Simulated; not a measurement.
All numbers below come from DFT PBE, scalar-relativistic, plane waves, PAW. Settings: cutoff 420 eV, Γ-centred meshes spaced at most about 0.3 Å⁻¹, and about 0.25 Å⁻¹ or finer for metals (2π included), Gaussian smearing. No spin polarisation.

These are static total energies at zero pressure.

Question: Which of these relaxed structures of BeS₂ is the lowest in energy?
A.

```xyz
3
Lattice="-1.5567 1.5567 5.0939 1.5567 -1.5567 5.0939 1.5567 1.5567 -5.0939" Properties=species:S:1:pos:R:3 pbc="T T T"
Be    0.0000    0.0000    0.0000
S     0.0000    0.0000    3.9971
S     0.0000    0.0000    6.1907
```

B.

```xyz
12
Lattice="5.5441 0.0000 0.0000 0.0000 5.5441 0.0000 0.0000 0.0000 5.5441" Properties=species:S:1:pos:R:3 pbc="T T T"
Be    0.0000    2.7721    2.7721
Be    0.0000    0.0000    0.0000
Be    2.7721    2.7721    0.0000
Be    2.7721    0.0000    2.7721
S     4.9429    0.6012    3.3733
S     0.6012    4.9429    2.1708
S     3.3733    3.3733    3.3733
S     2.1708    2.1708    2.1708
S     3.3733    4.9429    0.6012
S     2.1708    0.6012    4.9429
S     0.6012    3.3733    4.9429
S     4.9429    2.1708    0.6012
```

C.

```xyz
3
Lattice="0.0000 2.8415 2.8415 2.8415 0.0000 2.8415 2.8415 2.8415 0.0000" Properties=species:S:1:pos:R:3 pbc="T T T"
Be    0.0000    0.0000    0.0000
S     1.4208    1.4208    1.4208
S     4.2623    4.2623    4.2623
```

Answer: B. The next of these, C, lies 0.71 eV/atom higher. Forms: B pyrite type, Pa-3; C fluorite type, Fm-3m; A I4/mmm. Counting S atoms around Be (those within 1.25 times the shortest such distance or 1.15 times the sum of covalent radii; the shortest distance is added where it exceeds 1.18 times the sum of covalent radii): B has Be 6; C has Be 8 from 2.5 Å; A has Be 8 from 2.5 Å. B holds S–S pairs (shortest 2.08 Å); A holds S–S pairs (shortest 2.19 Å) (bonds between like non-metal atoms; other contacts aren't counted). All come from invented guesses. The lowest form computed isn't among them: it has space group P-42_1m (No. 113), 21.5 Å³/atom and lies 175 meV/atom below the best shown.

For metals, differences of a few meV/atom aren't resolved. No dispersion correction is applied, so the spacing and binding between layers, chains or molecules are poorly described (I4/mmm), and this can change margins and order among such cells. Cells relaxed within their symmetry can be saddle points. Some structure types and database cells were kept out of the candidates from the start, so a known form may be missing.
